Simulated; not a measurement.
All numbers below come from DFT PBE, scalar-relativistic, plane waves, PAW. All cells share a 420 eV cutoff and Γ-centred k meshes spaced at most about 0.3 Å⁻¹ (about 0.25 or finer for metals, 2π included). No spin polarisation.

These are static total energies at zero pressure.

Two relaxed structures of Te4O:

A.

```
Te O
1.0
     3.19634    0.00000    0.00000
     0.00000    3.19634    0.00000
     0.00000    0.00000   13.96370
Te O
4 1
Cartesian
  0.0000 0.0000 2.0171
  0.0000 0.0000 11.9466
  0.0000 0.0000 8.8443
  0.0000 0.0000 5.1194
  0.0000 0.0000 0.0000
```

B.

```
Te O
1.0
     3.15535   -3.93400    0.00000
     3.15535    3.93400    0.00000
    -2.33938    0.00000    5.77462
Te O
4 1
Cartesian
  4.4749 0.0000 0.8313
  -0.5036 0.0000 4.9433
  1.9857 -1.6865 2.8873
  1.9857 1.6865 2.8873
  0.0000 0.0000 0.0000
```

**Question.** Which is lower in energy, and by how much?

**Answer.** A is lower, by 217 meV/atom. A has space group P4/mmm (No. 123), 28.5 Å³/atom and no gap on its mesh; B has space group C2/m (No. 12), 28.7 Å³/atom and no gap. Counting Te atoms around O (those within 1.25 times the shortest such distance or 1.15 times the sum of covalent radii), A and B both have O 2. Both come from invented guesses.

No dispersion correction is applied, so the spacing and binding between layers, chains or molecules are poorly described (P4/mmm), and this can change margins and order among such cells. Spin–orbit coupling, which can matter for Te, is left out. Cells relaxed within their symmetry can be saddle points.
